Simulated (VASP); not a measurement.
# TiO₂: convergence, band structure

TiO₂, sheet, 3 atoms in the cell. PBE; PAW potentials O, Ti_sv (PBE set). VASP 6.6.1.

Wanted: band energies at the path's corners within 0.1 eV; smallest gap over path and mesh within 0.05 eV.

What the run is for: bands; Route: KPOINTS_OPT.

Caution: the series after EDIFF ran at its loose choice, so their scatter is partly unfinished convergence.

Band energies at the path's corners: the two highest filled and two next bands alone, counted from the valence top.

POSCAR:
```
TiO2
1.0
    2.9946624030      0.0000000000      0.0000000000
    1.4973312015      2.5934537167      0.0000000000
    0.0000000000      0.0000000000     17.9352701432
O Ti
2 1
Direct
    0.0000000000      0.0000000000      0.5539515192
    0.6666666667      0.6666666667      0.4460484808
    0.3333333333      0.3333333333      0.5000000000
```

The series start from Plane-wave cutoff (eV): 460; k-point mesh: 7 × 7 × 1; Electronic threshold (eV): 1e-6; Precision mode (PREC): Accurate; Bands in all (NBANDS): 25; Aspherical gradient terms in the spheres (LASPH): yes; Highest l that the mixer handles (LMAXMIX): 4. Each series keeps the choices made before it, and each single choice may use up half of a tolerance.

## Plane-wave cutoff (eV)

| Plane-wave cutoff (eV) | Band energies at the path's corners, largest deviation (eV) | Smallest gap over path and mesh (eV) |
|---|---|---|
| 320 | 0.04 | 2.676 |
| 400 | 0.01 | 2.664 |
| 460 | 0.00 | 2.663 |
| 520 | 0.00 | 2.662 |
| 640 (reference) | 0.00 | 2.663 |

Chosen: 320, the loosest value from which every tighter one stays within half of the tolerance.

## k-point mesh

| k-point mesh | Band energies at the path's corners, largest deviation (eV) | Smallest gap over path and mesh (eV) | Time (s) |
|---|---|---|---|
| 3 × 3 × 1 | 0.05 | 2.638 | 59 |
| 4 × 4 × 1 | 0.02 | 2.657 | 52 |
| 5 × 5 × 1 | 0.00 | 2.673 | 56 |
| 6 × 6 × 1 | 0.00 | 2.676 | 54 |
| 7 × 7 × 1 | 0.00 | 2.676 | 59 |
| 9 × 9 × 1 | 0.00 | 2.677 | 69 |
| 11 × 11 × 1 (reference) | 0.00 | 2.677 | 77 |

Chosen: 4 × 4 × 1.

## Electronic threshold (eV)

| Electronic threshold (eV) | Band energies at the path's corners, largest deviation (eV) | Smallest gap over path and mesh (eV) | Time (s) |
|---|---|---|---|
| 0.0001 | 0.00 | 2.677 | 22 |
| 1e-5 | 0.00 | 2.679 | 27 |
| 1e-6 | 0.00 | 2.679 | 33 |
| 1e-7 (reference) | 0.00 | 2.679 | 28 |

Chosen: 0.0001.

## Precision mode (PREC)

| Precision mode (PREC) | Band energies at the path's corners, largest deviation (eV) | Smallest gap over path and mesh (eV) | Time (s) |
|---|---|---|---|
| SingleN | 0.01 | 2.676 | 10 |
| Normal | 0.00 | 2.679 | 10 |
| Accurate (reference) | 0.00 | 2.677 | 22 |

Chosen: SingleN.

## Bands in all (NBANDS)

| Bands in all (NBANDS) | Band energies at the path's corners, largest deviation (eV) | Smallest gap over path and mesh (eV) | Time (s) |
|---|---|---|---|
| 14 | 0.01 | 2.671 | 7.0 |
| 15 | 0.00 | 2.667 | 7.3 |
| 16 | 0.00 | 2.660 | 7.8 |
| 18 | 0.00 | 2.671 | 8.6 |
| 25 | 0.00 | 2.676 | 10 |
| 35 (reference) | 0.00 | 2.674 | 13 |

Chosen: 14.

## Aspherical gradient terms in the spheres (LASPH)

| Aspherical gradient terms in the spheres (LASPH) | Band energies at the path's corners, largest deviation (eV) | Smallest gap over path and mesh (eV) | Time (s) |
|---|---|---|---|
| yes | 0.00 | 2.671 | 7.0 |
| no | 0.00 | 2.667 | 5.7 |

Chosen: yes; no other choice that stays within half of the tolerance saves 30 % of the time.

## Highest l that the mixer handles (LMAXMIX)

| Highest l that the mixer handles (LMAXMIX) | Band energies at the path's corners, largest deviation (eV) | Smallest gap over path and mesh (eV) | Time (s) |
|---|---|---|---|
| 4 | 0.00 | 2.671 | 7.0 |
| 2 | 0.00 | 2.673 | 6.7 |
| 6 | 0.00 | 2.671 | 6.6 |

Chosen: 4.

## All choices together

| Input | Band energies at the path's corners, largest deviation (eV) | Smallest gap over path and mesh (eV) | Time (s) |
|---|---|---|---|
| the program's defaults (naive) | 0.02 | 2.624 | 30 |
| chosen settings | 0.03 | 2.671 | 7.0 |
| reference settings throughout | 0.00 | 2.664 | 750 |

The tolerance is met.

## The input

INCAR:
```
SYSTEM = TiO2
GGA = PE
LDIPOL = .True.
IDIPOL = 3
DIPOL = 0.5 0.5 0.500
ISMEAR = 0
SIGMA = 0.03
LWAVE = .False.
LCHARG = .False.
NBANDS = 14
PREC = SingleN
LASPH = .True.
LREAL = .False.
ALGO = Normal
EDIFF = 1E-4
NELM = 120
GGA_COMPAT = .False.
ENCUT = 320
EFERMI = MIDGAP
LMAXMIX = 4
NELMDL = -8
```

KPOINTS:
```
Automatic mesh
0
Gamma
  4 4 1
  0 0 0
```

KPOINTS_OPT:
```
path GMKGALHA,LM,KH
5
line-mode
reciprocal
 0.0000000000  0.0000000000  0.0000000000  G
 0.5000000000  0.0000000000  0.0000000000  M

 0.5000000000  0.0000000000  0.0000000000  M
 0.3333333333 -0.3333333333  0.0000000000  K

 0.3333333333 -0.3333333333  0.0000000000  K
 0.0000000000  0.0000000000  0.0000000000  G

 0.0000000000  0.0000000000  0.0000000000  G
 0.0000000000  0.0000000000 -0.5000000000  A

 0.0000000000  0.0000000000 -0.5000000000  A
 0.5000000000  0.0000000000 -0.5000000000  L

 0.5000000000  0.0000000000 -0.5000000000  L
 0.3333333333 -0.3333333333 -0.5000000000  H

 0.3333333333 -0.3333333333 -0.5000000000  H
 0.0000000000  0.0000000000 -0.5000000000  A

 0.5000000000  0.0000000000 -0.5000000000  L
 0.5000000000  0.0000000000  0.0000000000  M

 0.3333333333 -0.3333333333  0.0000000000  K
 0.3333333333 -0.3333333333 -0.5000000000  H
```

Commands:
```
cat potpaw_PBE.64/O/POTCAR potpaw_PBE.64/Ti_sv/POTCAR > POTCAR
mpirun -np 1 vasp_std > vasp.out
```

The naive input happens to agree within the tolerance here, in 30 s.

Limits: PBE gaps are mostly well below measured ones; the sheet's bonds weren't relaxed; path segments along the third axis mean nothing for it; 5 points a segment give these numbers, but are too few to draw the bands.

The chosen input took VASP 6.6.1 7.0 s on 1 core (Intel Xeon 6975P-C (Granite Rapids)), a shared host.

## An input that fails: damping step far too long

It ends without the result that was asked for.

Changes against the starting input:
```
- ALGO = Normal
- NELM = 120
+ ALGO = Damped
+ NELM = 64
+ TIME = 4.0
```
